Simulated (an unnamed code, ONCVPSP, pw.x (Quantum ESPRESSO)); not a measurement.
**Equation-of-state test of one ONCV potential (W (Z = 74))**

```
Element                 : W (Z = 74)
Generator               : ONCVPSP 4.0.1.1 (patched build)
Type                    : optimised norm-conserving Vanderbilt (ONCV)
Functional              : PBE
Relativity              : scalar-relativistic
Frozen core             : [Kr] 4d10 4f14
Valence charge          : 14
Reference configuration : 5s2 5p6 5d4 6s1 6p1
Partial waves           : 5s+6s: rc 2.00 bohr, ncon 4, nbas 7, qcut 7.8 1/bohr, 2 projectors; 5p+6p: rc 2.45 bohr, ncon 4, nbas 9, qcut 5.5 1/bohr, 2 projectors; 5d: rc 2.15 bohr, ncon 5, nbas 10, qcut 6.2 1/bohr, 1 projector
Local potential         : polynomial inside 1.50 bohr (lpopt 5, dvloc0 0 Ha)
Core correction         : Teter function, fcfact 4, rcfact 1.25
```

Atomic tests: cutoffs needed: 17 Ha and 21 Ha (the cutoffs (Ha) at which the residual kinetic energy of the hardest occupied pseudo-wave falls to 1 and 0.1 mHa per electron); ghost test: no bound ghost flagged; GHOST(+) flagged for s at 207.6 eV; configuration tests: 1 of 4 tests not solved or not reliable.

Crystal test: bcc W in pw.x 7.5, no spin, 14³ k-points, Fermi–Dirac smearing 0.01 Ry, cutoffs 50/200 Ry. The reference is all-electron LAPW (unnamed code) with the same functional, mesh and smearing; V0 and B0 come from Birch–Murnaghan fits to the pressures at five volumes. Errors are pseudo minus all-electron; Δ is the rms difference of the E(V) curves that follow from these fits, minima aligned, over ±6 % about the mean V0. Mesh and smearing are coarse, so the numbers serve the comparison and aren't converged zero-temperature values; the lattice is a test structure that the element need not adopt.

| V (Å³/atom) | P all-electron (GPa) | P pseudo (GPa) |
| --- | --- | --- |
| 15.323 | 17.51 | 14.01 |
| 15.727 | 8.35 | 5.20 |
| 16.130 | 0.30 | -2.55 |
| 16.533 | -6.79 | -9.37 |
| 16.936 | -13.02 | -15.37 |

All-electron: a0 = 3.184 Å (V0 = 16.15 Å³/atom), B0 = 300.6 GPa.

Pseudopotential: mean pressure error (GPa): -2.89; a0 (Å): 3.174; a0 error (%): -0.32; B0 error (%): +0.1; Δ (meV/atom): 10.2. Atomic configuration tests: 1 of 4 tests not solved or not reliable.

Task: At the middle volume, how do free energy and pressure move when the wave cutoff is lowered (ecutrho kept at four times it)?

Result:

| cutoff (Ry) | shift of F (meV/atom) | shift of P (GPa) |
| --- | --- | --- |
| 22 | +1629.8 | -58.74 |
| 30 | +227.1 | -10.97 |
| 40 | +15.3 | -1.09 |

Input at the middle volume:

```
&control
  calculation='scf', prefix='x', pseudo_dir='./', outdir='./tmp', tstress=.true., disk_io='low'
/
&system
  ibrav=0, nat=1, ntyp=1, ecutwfc=50, ecutrho=200, nbnd=15,
  occupations='smearing', smearing='fd', degauss=0.01
/
&electrons
  conv_thr=1e-09, mixing_beta=0.4, electron_maxstep=70
/
ATOMIC_SPECIES
W 1.0 W.UPF
CELL_PARAMETERS angstrom
  -1.59168867 1.59168867 1.59168867
  1.59168867 -1.59168867 1.59168867
  1.59168867 1.59168867 -1.59168867
ATOMIC_POSITIONS crystal
W 0.0000 0.0000 0.0000
K_POINTS automatic
14 14 14 0 0 0
```

```bash
pw.x < W.scf.in > W.scf.out
```

Lines of the output:

```
Message from routine setup:
     using ibrav=0 with symmetry is DISCOURAGED, use correct ibrav instead
     lattice parameter (alat)  =       5.2098  a.u.
     unit-cell volume          =     108.8506 (a.u.)^3
     number of electrons       =        14.00
     number of Kohn-Sham states=           15
     kinetic-energy cutoff     =      50.0000  Ry
     charge density cutoff     =     200.0000  Ry
     scf convergence threshold =      1.0E-09
     Exchange-correlation= PBE
     number of k points=   104  Fermi-Dirac smearing, width (Ry)=  0.0100
     iteration #  1     ecut=    50.00 Ry     beta= 0.40
     total energy              =    -145.76127701 Ry
     estimated scf accuracy    <       0.08329055 Ry
     iteration #  2     ecut=    50.00 Ry     beta= 0.40
     total energy              =    -145.76239482 Ry
     estimated scf accuracy    <       0.01169001 Ry
     iteration #  3     ecut=    50.00 Ry     beta= 0.40
     total energy              =    -145.76403807 Ry
     estimated scf accuracy    <       0.00059796 Ry
     iteration #  4     ecut=    50.00 Ry     beta= 0.40
     total energy              =    -145.76406907 Ry
     estimated scf accuracy    <       0.00002351 Ry
     iteration #  5     ecut=    50.00 Ry     beta= 0.40
     total energy              =    -145.76407262 Ry
     estimated scf accuracy    <       0.00000102 Ry
     iteration #  6     ecut=    50.00 Ry     beta= 0.40
     total energy              =    -145.76407281 Ry
     estimated scf accuracy    <       0.00000003 Ry
     iteration #  7     ecut=    50.00 Ry     beta= 0.40
     total energy              =    -145.76407281 Ry
     estimated scf accuracy    <          7.3E-09 Ry
     iteration #  8     ecut=    50.00 Ry     beta= 0.40
     the Fermi energy is    21.9929 ev
!    total energy              =    -145.76407281 Ry
     estimated scf accuracy    <          1.4E-10 Ry
     smearing contrib. (-TS)   =      -0.00244781 Ry
     The total energy is F=E-TS. E is the sum of the following terms:
     one-electron contribution =     -18.23433593 Ry
     hartree contribution      =      16.73335543 Ry
     xc contribution           =     -25.68950334 Ry
     ewald contribution        =    -118.57114116 Ry
     convergence has been achieved in   8 iterations
          total   stress  (Ry/bohr**3)                   (kbar)     P=      -25.51
```

The run at the middle volume (104 k-points, 8 iterations) took about 20 s on one core of a shared host (Neoverse-N1, 64 threads, 124 GiB, load 57).
